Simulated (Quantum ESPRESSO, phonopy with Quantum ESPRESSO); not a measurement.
# PbS (Fm-3m): a volume series of phonon spectra, part 4 of 6

Wanted: mode Grüneisen parameters of PbS and a free-energy fit over volumes.

Quantum ESPRESSO 7.5; DFT LDA, scalar-relativistic, plane waves, PseudoDojo norm-conserving pseudopotentials.

So far. Step 3 (Finding the static equilibrium): After the last step pw.x solved the final cell once more on a basis chosen for it, which moves the energy without moving the atoms. Step 4 (Self-consistent run): On a basis chosen for the relaxed cell the pressure is 0.0030 GPa, small enough for phonons.

The database entry behind the starting cell differs from later determinations by our own check (about 0.1 % short), so it need not match the best structure at ambient conditions.

### Step 5. A displaced supercell, k-mesh 6×6×6

One atom (for the harmonic constants) or a pair of atoms (for the cubic ones) is moved by a few hundredths of an ångström; the forces on all atoms give a column of force constants. The threshold is tight because the forces are small.

System of this step: PbS. The structure is orthorhombic, space group Imm2 (No. 44). Conventional cell: a = 8.268 Å, b = 11.692 Å, c = 8.268 Å, α = 90.00°, β = 90.00°, γ = 90.00°. Nearest to Pb lie 6 S at 2.91 to 2.94 Å. Nearest to Pb lie 6 S at 2.92 Å. Nearest to S lie 6 Pb at 2.92 Å. Farther neighbours and most contacts between anions are not listed.

Input file disp-00001.in:

```
 &control
    calculation='scf',
    prefix='x',
    outdir='./tmp',
    pseudo_dir='./pseudo',
    tprnfor=.true.,
    disk_io='none',
 /
 &system
    ibrav=0,
    nat=16,
    ntyp=2,
    ecutwfc=56.0,
    occupations='smearing',
    smearing='gaussian',
    degauss=0.002,
 /
 &electrons
    conv_thr=1.0d-11,
    mixing_beta=0.7,
    electron_maxstep=100,
 /
ATOMIC_SPECIES
 Pb    207.2000  Pb.upf
 S      32.0600  S.upf
CELL_PARAMETERS angstrom
     0.000000000    5.846146110    5.846146110
     5.846146110    0.000000000    5.846146110
     5.846146110    5.846146110    0.000000000
ATOMIC_POSITIONS crystal
 Pb     0.002419053   0.000000000   0.000000000
 Pb     0.500000000   0.000000000   0.000000000
 Pb     0.000000000   0.500000000   0.000000000
 Pb     0.500000000   0.500000000   0.000000000
 Pb     0.000000000   0.000000000   0.500000000
 Pb     0.500000000   0.000000000   0.500000000
 Pb     0.000000000   0.500000000   0.500000000
 Pb     0.500000000   0.500000000   0.500000000
 S      0.250000000   0.250000000   0.250000000
 S      0.750000000   0.250000000   0.250000000
 S      0.250000000   0.750000000   0.250000000
 S      0.750000000   0.750000000   0.250000000
 S      0.250000000   0.250000000   0.750000000
 S      0.750000000   0.250000000   0.750000000
 S      0.250000000   0.750000000   0.750000000
 S      0.750000000   0.750000000   0.750000000
K_POINTS automatic
 6 6 6 0 0 0
```

The run is started by

```bash
OMP_NUM_THREADS=1 mpirun -n 2 pw.x -nk 2 -in disp-00001.in > disp-00001.out
```

The log of the run:

```text
[banner, memory and clock lines left out]
Program PWSCF v.7.5

     Message from routine setup:
     using ibrav=0 with symmetry is DISCOURAGED, use correct ibrav instead

     G-vector sticks info

     bravais-lattice index     =            0
     lattice parameter (alat)  =      15.6237  a.u.
     unit-cell volume          =    2696.7184 (a.u.)^3
     number of atoms/cell      =           16
     number of atomic types    =            2
     number of electrons       =       160.00
     number of Kohn-Sham states=           96
     kinetic-energy cutoff     =      56.0000  Ry
     charge density cutoff     =     224.0000  Ry
     scf convergence threshold =      1.0E-11
     mixing beta               =       0.7000
     number of iterations used =            8  plain     mixing
     Exchange-correlation= SLA  PW   NOGX NOGC
                           (   1   4   0   0   0   0   0)

     celldm(1)=  15.623687  celldm(2)=   0.000000  celldm(3)=   0.000000
     celldm(4)=   0.000000  celldm(5)=   0.000000  celldm(6)=   0.000000

     crystal axes: (cart. coord. in units of alat)
               a(1) = (   0.000000   0.707107   0.707107 )
               a(2) = (   0.707107   0.000000   0.707107 )
               a(3) = (   0.707107   0.707107   0.000000 )

     reciprocal axes: (cart. coord. in units 2 pi/alat)
               b(1) = ( -0.707107  0.707107  0.707107 )
               b(2) = (  0.707107 -0.707107  0.707107 )
               b(3) = (  0.707107  0.707107 -0.707107 )

     PseudoPot. # 1 for Pb read from file:
     ./pseudo/Pb.upf
     Pseudo is Norm-conserving + core correction, Zval = 14.0
     Using radial grid of 1638 points,  6 beta functions with:
                l(1) =   0
                l(2) =   0
                l(3) =   1
                l(4) =   1
                l(5) =   2
                l(6) =   2

     PseudoPot. # 2 for S  read from file:
     ./pseudo/S.upf
     Pseudo is Norm-conserving + core correction, Zval =  6.0
     Using radial grid of 1132 points,  6 beta functions with:
                l(1) =   0
                l(2) =   0
                l(3) =   1
                l(4) =   1
                l(5) =   2
                l(6) =   2

     atomic species   valence    mass     pseudopotential
     Pb               14.00   207.20000     Pb( 1.00)
     S                 6.00    32.06000     S ( 1.00)

      4 Sym. Ops. (no inversion) found

   Cartesian axes

     site n.     atom                  positions (alat units)
         1        Pb     tau(   1) = (   0.0000000   0.0017105   0.0017105  )
         2        Pb     tau(   2) = (   0.0000000   0.3535534   0.3535534  )
         3        Pb     tau(   3) = (   0.3535534   0.0000000   0.3535534  )
         4        Pb     tau(   4) = (   0.3535534   0.3535534   0.7071068  )
         5        Pb     tau(   5) = (   0.3535534   0.3535534   0.0000000  )
         6        Pb     tau(   6) = (   0.3535534   0.7071068   0.3535534  )
         7        Pb     tau(   7) = (   0.7071068   0.3535534   0.3535534  )
         8        Pb     tau(   8) = (   0.7071068   0.7071068   0.7071068  )
         9        S      tau(   9) = (   0.3535534   0.3535534   0.3535534  )
        10        S      tau(  10) = (   0.3535534   0.7071068   0.7071068  )
        11        S      tau(  11) = (   0.7071068   0.3535534   0.7071068  )
        12        S      tau(  12) = (   0.7071068   0.7071068   1.0606602  )
        13        S      tau(  13) = (   0.7071068   0.7071068   0.3535534  )
        14        S      tau(  14) = (   0.7071068   1.0606602   0.7071068  )
        15        S      tau(  15) = (   1.0606602   0.7071068   0.7071068  )
        16        S      tau(  16) = (   1.0606602   1.0606602   1.0606602  )

     number of k points=    46  Gaussian smearing, width (Ry)=  0.0020
                       cart. coord. in units 2pi/alat
        k(    1) = (   0.0000000   0.0000000   0.0000000), wk =   0.0092593
        k(    2) = (   0.1178511   0.1178511  -0.1178511), wk =   0.0370370
        k(    3) = (   0.2357023   0.2357023  -0.2357023), wk =   0.0370370
        k(    4) = (  -0.3535534  -0.3535534   0.3535534), wk =   0.0185185
        k(    5) = (   0.2357023   0.0000000  -0.0000000), wk =   0.0185185
        k(    6) = (   0.3535534   0.1178511  -0.1178511), wk =   0.0370370
        k(    7) = (  -0.2357023  -0.4714045   0.4714045), wk =   0.0370370
        k(    8) = (  -0.1178511  -0.3535534   0.3535534), wk =   0.0370370
        k(    9) = (   0.0000000  -0.2357023   0.2357023), wk =   0.0185185
        k(   10) = (   0.4714045   0.0000000  -0.0000000), wk =   0.0185185
        k(   11) = (  -0.1178511  -0.5892557   0.5892557), wk =   0.0370370
        k(   12) = (  -0.0000000  -0.4714045   0.4714045), wk =   0.0185185
        k(   13) = (  -0.7071068   0.0000000   0.0000000), wk =   0.0092593
        k(   14) = (  -0.2357023  -0.4714045   0.7071068), wk =   0.0740741
        k(   15) = (  -0.1178511  -0.3535534   0.5892557), wk =   0.0740741
        k(   16) = (  -0.7071068   0.2357023   0.0000000), wk =   0.0370370
[...]
k(   39) = (  -0.4714045  -0.2357023  -0.7071068), wk =   0.0740741
        k(   40) = (   0.7071068   0.4714045  -0.2357023), wk =   0.0370370
        k(   41) = (  -0.7071068   0.4714045   0.2357023), wk =   0.0370370
        k(   42) = (  -0.3535534  -0.1178511  -0.5892557), wk =   0.0370370
        k(   43) = (   0.3535534   0.1178511  -0.5892557), wk =   0.0370370
        k(   44) = (  -0.5892557   0.3535534   0.1178511), wk =   0.0740741
        k(   45) = (   0.2357023  -0.7071068   0.0000000), wk =   0.0370370
        k(   46) = (  -0.0000000  -0.2357023  -0.7071068), wk =   0.0370370

     Dense  grid:   152509 G-vectors     FFT dimensions: (  75,  75,  75)

     Initial potential from superposition of free atoms

     starting charge     159.9866, renormalised to     160.0000
     Starting wfcs are  104 randomized atomic wfcs

     per-process dynamical memory:   844.9 Mb

     Self-consistent Calculation

     iteration #  1     ecut=    56.00 Ry     beta= 0.70
     Davidson diagonalization with overlap
     ethr =  1.00E-02,  avg # of iterations =  3.2

     Threshold (ethr) on eigenvalues was too large:
     Diagonalizing with lowered threshold

     Davidson diagonalization with overlap
     ethr =  5.51E-04,  avg # of iterations =  2.8

     total energy              =   -1301.37138769 Ry
     estimated scf accuracy    <       0.84514593 Ry

     iteration #  2     ecut=    56.00 Ry     beta= 0.70
     Davidson diagonalization with overlap
[...]
ethr =  1.00E-13,  avg # of iterations =  1.0

     End of self-consistent calculation

          k = 0.0000 0.0000 0.0000 ( 19195 PWs)   bands (ev):

    -7.8815  -7.8815  -7.8815  -7.7233  -7.7233  -7.7233  -7.7225  -7.7225
    -7.7225  -7.7225  -7.7225  -7.7225  -7.7224  -7.7224  -7.6912  -7.6912
    -7.6912  -7.6894  -7.6894  -7.6894  -7.6894  -7.6829  -7.6829  -7.6515
    -7.6514  -7.6514  -7.6340  -7.6340  -7.6340  -7.6340  -7.6339  -7.6339
    -7.6339  -7.6339  -7.6167  -7.6167  -7.6167  -7.6166  -7.6166  -7.6166
    -4.8747  -3.4670  -3.4669  -3.4667  -3.4665  -2.9489  -2.9488  -2.9488
    -0.1264  -0.1263  -0.1263  -0.1262   1.6961   1.6961   1.6962   3.0482
     3.4826   3.4826   3.4830   5.3735   5.3736   5.3737   5.3737   5.3738
     5.3739   6.7505   6.7510   6.7511   7.1872   7.1873   7.1873   7.1873
     7.1874   7.1874   7.1875   7.1877   9.1353   9.1355   9.1360   9.1360
     9.2132   9.2135   9.2136   9.2139  10.8409  10.8410  10.8410  10.8410
    10.8411  10.8412  10.8414  10.8414  12.6619  12.6619  12.6620  14.3004

          k = 0.1179 0.1179-0.1179 ( 19129 PWs)   bands (ev):

    -7.8705  -7.8703  -7.8702  -7.7313  -7.7311  -7.7310  -7.7200  -7.7200
    -7.7195  -7.7194  -7.7194  -7.7174  -7.7173  -7.7173  -7.6909  -7.6897
    -7.6897  -7.6894  -7.6870  -7.6870  -7.6870  -7.6832  -7.6832  -7.6552
    -7.6552  -7.6552  -7.6403  -7.6403  -7.6402  -7.6377  -7.6377  -7.6333
[...]
k = 0.2357 0.2357-0.2357 ( 19077 PWs)   bands (ev):

[...]
k =-0.3536-0.3536 0.3536 ( 19026 PWs)   bands (ev):

[...]
k = 0.2357 0.0000-0.0000 ( 19118 PWs)   bands (ev):

[...]
k = 0.3536 0.1179-0.1179 ( 19108 PWs)   bands (ev):

[...]
k =-0.2357-0.4714 0.4714 ( 19068 PWs)   bands (ev):

[...]
k =-0.1179-0.3536 0.3536 ( 19066 PWs)   bands (ev):

[...]
k = 0.0000-0.2357 0.2357 ( 19107 PWs)   bands (ev):

[...]
k = 0.4714 0.0000-0.0000 ( 19082 PWs)   bands (ev):

[...]
k =-0.1179-0.5893 0.5893 ( 19061 PWs)   bands (ev):

[...]
k =-0.0000-0.4714 0.4714 ( 19094 PWs)   bands (ev):

[...]
k =-0.7071 0.0000 0.0000 ( 19070 PWs)   bands (ev):

[...]
k =-0.2357-0.4714 0.7071 ( 19079 PWs)   bands (ev):

[...]
k =-0.1179-0.3536 0.5893 ( 19080 PWs)   bands (ev):

[...]
k =-0.7071 0.2357 0.0000 ( 19084 PWs)   bands (ev):

[...]
k = 0.1179 0.1179 0.1179 ( 19129 PWs)   bands (ev):

[...]
k = 0.2357 0.2357 0.2357 ( 19077 PWs)   bands (ev):

[...]
k =-0.3536-0.3536-0.3536 ( 19026 PWs)   bands (ev):

[...]
k =-0.0000 0.2357 0.0000 ( 19118 PWs)   bands (ev):

[...]
k = 0.1179 0.3536 0.1179 ( 19108 PWs)   bands (ev):

[...]
k =-0.1179-0.3536 0.1179 ( 19108 PWs)   bands (ev):

[...]
k =-0.3536-0.1179-0.1179 ( 19108 PWs)   bands (ev):

[...]
k =-0.4714-0.2357-0.4714 ( 19068 PWs)   bands (ev):

[...]
k = 0.4714 0.2357-0.4714 ( 19068 PWs)   bands (ev):

[...]
k = 0.2357 0.4714 0.4714 ( 19068 PWs)   bands (ev):

[...]
k =-0.3536-0.1179-0.3536 ( 19066 PWs)   bands (ev):

[...]
k = 0.3536 0.1179-0.3536 ( 19066 PWs)   bands (ev):

[...]
k = 0.1179 0.3536 0.3536 ( 19066 PWs)   bands (ev):

[...]
k =-0.2357-0.0000-0.2357 ( 19107 PWs)   bands (ev):

[...]
k = 0.0000 0.2357 0.2357 ( 19107 PWs)   bands (ev):

[...]
k =-0.0000 0.4714 0.0000 ( 19082 PWs)   bands (ev):

[...]
k =-0.5893-0.1179-0.5893 ( 19061 PWs)   bands (ev):

[...]
k = 0.5893 0.1179-0.5893 ( 19061 PWs)   bands (ev):

[...]
k = 0.1179 0.5893 0.5893 ( 19061 PWs)   bands (ev):

[...]
k =-0.4714-0.0000-0.4714 ( 19094 PWs)   bands (ev):

[...]
k = 0.0000 0.4714 0.4714 ( 19094 PWs)   bands (ev):

[...]
k =-0.0000-0.7071 0.0000 ( 19070 PWs)   bands (ev):

[...]
k =-0.4714-0.2357-0.7071 ( 19079 PWs)   bands (ev):

[...]
k = 0.7071 0.4714-0.2357 ( 19079 PWs)   bands (ev):

[...]
k =-0.7071 0.4714 0.2357 ( 19079 PWs)   bands (ev):

[...]
k =-0.3536-0.1179-0.5893 ( 19080 PWs)   bands (ev):

[...]
k = 0.3536 0.1179-0.5893 ( 19080 PWs)   bands (ev):

[...]
k =-0.5893 0.3536 0.1179 ( 19080 PWs)   bands (ev):

[...]
k = 0.2357-0.7071 0.0000 ( 19084 PWs)   bands (ev):

[...]
k =-0.0000-0.2357-0.7071 ( 19084 PWs)   bands (ev):

[...]
-7.6495  -7.6493  -7.6491  -7.6491  -7.6371  -7.6371  -7.6224  -7.6223
    -4.0389  -4.0327  -3.8423  -3.8419  -3.2265  -3.2262  -2.9867  -2.9860
     0.5129   0.5130   0.6876   0.6878   0.9855   0.9856   1.4629   1.4648
     4.4017   4.4068   4.6769   4.6770   4.8546   4.8592   5.5253   5.5253
     5.8861   5.8901   6.0931   6.0935   6.3891   6.3904   6.9181   6.9182
     7.4167   7.4178   7.9662   7.9663   8.0020   8.0027   8.1040   8.1041
    10.5885  10.5886  10.6988  10.6989  10.9549  10.9552  11.2243  11.2275
    11.7784  11.7785  12.3517  12.3517  13.1260  13.1301  13.1326  13.1370

     the Fermi energy is     9.1746 ev

!    total energy              =   -1301.74274021 Ry
     estimated scf accuracy    <          3.4E-12 Ry
     smearing contrib. (-TS)   =      -0.00000540 Ry
     internal energy E=F+TS    =   -1301.74273481 Ry

     The total energy is F=E-TS. E is the sum of the following terms:
     one-electron contribution =    -268.98992276 Ry
     hartree contribution      =     236.80537637 Ry
     xc contribution           =    -366.73392495 Ry
     ewald contribution        =    -902.82426347 Ry

     convergence has been achieved in  16 iterations

     Forces acting on atoms (cartesian axes, Ry/au):

     atom    1 type  1   force =    -0.00000000   -0.00175334   -0.00175334
     atom    2 type  1   force =    -0.00000000    0.00077658    0.00077658
     atom    3 type  1   force =     0.00060532   -0.00000345    0.00017089
     atom    4 type  1   force =    -0.00060532    0.00017089   -0.00000345
     atom    5 type  1   force =     0.00060532    0.00017089   -0.00000345
     atom    6 type  1   force =    -0.00060532   -0.00000345    0.00017089
     atom    7 type  1   force =     0.00000000   -0.00043409   -0.00043409
     atom    8 type  1   force =    -0.00000000    0.00080265    0.00080265
     atom    9 type  2   force =    -0.00000042   -0.00005877   -0.00005877
     atom   10 type  2   force =    -0.00000248    0.00003078    0.00003078
     atom   11 type  2   force =     0.00000000    0.00015997    0.00003129
     atom   12 type  2   force =    -0.00000000    0.00002998    0.00010804
     atom   13 type  2   force =    -0.00000000    0.00003129    0.00015997
     atom   14 type  2   force =     0.00000000    0.00010804    0.00002998
     atom   15 type  2   force =     0.00000248    0.00003078    0.00003078
     atom   16 type  2   force =     0.00000042   -0.00005877   -0.00005877

     Total force =     0.003271     Total SCF correction =     0.000006
     Message from routine punch:
     Nothing written, as per user request (disk_io='none')
```

The job ended after 36 min (2 MPI ranks of Arm Neoverse V1, shared host).

Numbers from this step:

* gap on the k-mesh: 0.07720 eV

### Step 6. A displaced supercell, k-mesh 6×6×6 (run 2)

One atom (for the harmonic constants) or a pair of atoms (for the cubic ones) is moved by a few hundredths of an ångström; the forces on all atoms give a column of force constants. The threshold is tight because the forces are small.

disp-00002.in, as its differences from disp-00001.in of step 5:

```diff
@@ -30,3 +30,3 @@
 ATOMIC_POSITIONS crystal
- Pb     0.002419053   0.000000000   0.000000000
+ Pb     0.000000000   0.000000000   0.000000000
  Pb     0.500000000   0.000000000   0.000000000
@@ -38,3 +38,3 @@
  Pb     0.500000000   0.500000000   0.500000000
- S      0.250000000   0.250000000   0.250000000
+ S      0.252419053   0.250000000   0.250000000
  S      0.750000000   0.250000000   0.250000000
```

The run is started by

```bash
OMP_NUM_THREADS=1 mpirun -n 2 pw.x -nk 2 -in disp-00002.in > disp-00002.out
```

The log of the run:

```text
[banner, memory and clock lines left out]
Program PWSCF v.7.5

     Message from routine setup:
     using ibrav=0 with symmetry is DISCOURAGED, use correct ibrav instead

     G-vector sticks info

     bravais-lattice index     =            0
     lattice parameter (alat)  =      15.6237  a.u.
     unit-cell volume          =    2696.7184 (a.u.)^3
     number of atoms/cell      =           16
     number of atomic types    =            2
[...]
atom    2 type  1   force =     0.00000124    0.00003054    0.00003054
     atom    3 type  1   force =    -0.00000000    0.00011156    0.00003160
[...]
atom   15 type  2   force =    -0.00000000   -0.00011395   -0.00011395
     atom   16 type  2   force =    -0.00000000    0.00120672    0.00120672

     Total force =     0.003169     Total SCF correction =     0.000007
     Message from routine punch:
     Nothing written, as per user request (disk_io='none')
[key lines of the parts left out:]
!    total energy              =   -1301.74273790 Ry
the Fermi energy is     9.1746 ev
convergence has been achieved in  17 iterations
```

It took 39 min on 2 MPI ranks; 78 min of CPU time.

### Step 7. Lattice dynamics at this volume, k-mesh 12×12×12, supercell k mesh 6×6×6

This step: DFT LDA, scalar-relativistic, plane waves, PseudoDojo norm-conserving pseudopotentials (phonopy with Quantum ESPRESSO 4.10.0 / 7.5).

It took 39 min on 4 threads.

This step gave:

* point group: m-3m
* highest frequency: 238.6 cm⁻¹
* Debye temperature from the second moment: 237 K
* lowest frequency on the path: 0 cm⁻¹
* zero-point energy: 0.0425 eV/cell
* Γ frequencies: 0, 0, 0, 69.96, 69.96, 69.96 cm⁻¹ (negative: imaginary)

Phonopy, no LO-TO term. Phonon branches along the path, in cm⁻¹:

```csv
point,branch 1,branch 2,branch 3,branch 4,branch 5,branch 6
Γ,0,0,0,70,70,70
halfway,50,50,59,140,145,145
X,42,42,62,100,114,114
halfway,44,53,64,118,125,130
U,46,68,71,148,152,164
jump to K,46,68,71,148,152,164
halfway,39,61,80,158,172,183
Γ,0,0,0,70,70,70
halfway,43,43,79,152,152,175
L,57,57,109,205,205,239
halfway,52,61,94,178,181,205
W,59,65,65,154,154,158
halfway,52,54,66,129,136,137
X,42,42,62,100,114,114
```

The phonon branches as a text plot (rows in cm⁻¹):

```
    234 |                                       *****
    224 |                                      *
    214 |                                            *
    204 |                                    ** ****  *
    194 |                   ****               *    ** *
    184 |                  ******                    **
    174 |                  ******           ***       ***
    164 |                 **                           ***
    154 |                **     ***         *           *****
    144 |     ****       **      **        *                *
    134 |    *  ***    **        **                          *
    124 |    *    ***  **          **      *                 ***
    114 |            ***           **    **                   ***
    104 |  **      ****            **    **    *******          *
     94 |                                    **       *
     85 | *                ******    *  *              *
     75 |*                ****        ***   *           **
     65 |       ***********   *****        *          ***********
     55 |    *****     **        ****          ***************
     45 |    *    **************         ** ***               ***
     35 |  **                   *****      *
     25 | *                        ***  ***
     15 |                            *  *
      5 |*                            **
         Γ           X  U|K            Γ         L        W     X
```

Harmonic. Thermo, by row:

| T (K) | F_vib (meV/atom) | S (J/mol-atom/K) | C_V (J/mol-atom/K) |
| --- | --- | --- | --- |
| 0 | 21.25 | 0 | 0 |
| 50 | 19.8 | 8.062 | 12.17 |
| 100 | 12.63 | 19.17 | 19.52 |
| 150 | 0.39 | 27.68 | 22.18 |
| 200 | -15.71 | 34.23 | 23.3 |
| 250 | -34.86 | 39.5 | 23.87 |
| 300 | -56.5 | 43.88 | 24.18 |
| 350 | -80.23 | 47.62 | 24.38 |
| 400 | -105.8 | 50.89 | 24.51 |
| 450 | -132.9 | 53.78 | 24.6 |
| 500 | -161.5 | 56.37 | 24.66 |
| 550 | -191.3 | 58.73 | 24.71 |
| 600 | -222.3 | 60.88 | 24.75 |
| 650 | -254.4 | 62.86 | 24.77 |
| 700 | -287.4 | 64.7 | 24.8 |
| 750 | -321.4 | 66.41 | 24.81 |
| 800 | -356.2 | 68.01 | 24.83 |
| 850 | -391.9 | 69.52 | 24.84 |
| 900 | -428.2 | 70.94 | 24.85 |
| 950 | -465.4 | 72.28 | 24.86 |
| 1000 | -503.1 | 73.56 | 24.87 |

The modes has structure finer than the step of the table below, so its rows give means over 10 cm⁻¹, whole bins alone (the curve runs from -10 to 255 cm⁻¹). Peaks (cm⁻¹: height): Pb 49.9: 0.113; S 168.2: 0.0513, 178.2: 0.0521.

Phonopy on the run's constants, 17x17x17 mesh, Gaussian sigma 2.0 cm⁻¹. Modes against wavenumber; means over each step; values in 1/cm⁻¹/cell:

```csv
wavenumber (cm⁻¹),Pb,S
0,5.2e-5,6.7e-6
10,1.6e-4,1.5e-5
20,0.00133,8.4e-5
30,0.00547,1.2e-4
40,0.0269,2.4e-4
50,0.0946,5.0e-4
60,0.0646,2.1e-4
70,0.0394,2.0e-4
80,0.0272,8.2e-4
90,0.0246,0.00103
100,0.0124,0.00197
110,0.00230,0.00371
120,1.6e-4,0.00913
130,1.7e-4,0.0141
140,2.0e-4,0.0239
150,2.1e-4,0.0377
160,1.6e-4,0.0456
170,1.1e-4,0.0465
180,7.4e-5,0.0440
190,3.1e-5,0.0327
200,1.2e-5,0.0188
210,5.7e-6,0.00888
220,0,0.00596
230,0,0.00329
240,0,5.7e-4
```

No LO-TO term. The modes at Γ (shares of kinetic energy by element, %):

```csv
mode,frequency (cm⁻¹),symmetry,Pb %,S %
1,0.0,T1u,87,13
2,0.0,T1u,87,13
3,0.0,T1u,87,13
4,70.0,T1u,13,87
5,70.0,T1u,13,87
6,70.0,T1u,13,87
```

Displacements in mode 6 (70.0 cm⁻¹), the largest set to 1:
```
Pb1  0.00 -0.15  0.01
S2   0.00  1.00 -0.07
```

No mode is imaginary beyond numerical noise along the path.

The time given is that of the 2 pw.x runs on displaced cells behind this step.

[end of part 4 of 6]

[Logs are printed without paths, hosts, clocks, repeated set-up lines and the standing remarks that a program may print on its own settings, such as how far it seeks lower states.]

[Hosts, paths, dates, database ids (printed as entryN), source tags and the programs' standing remarks are cut or masked in the printed files.]

[A step with changed settings may run another functional than the one named; its input shows which.]

[Of the runs on displaced cells, only some may be shown.]
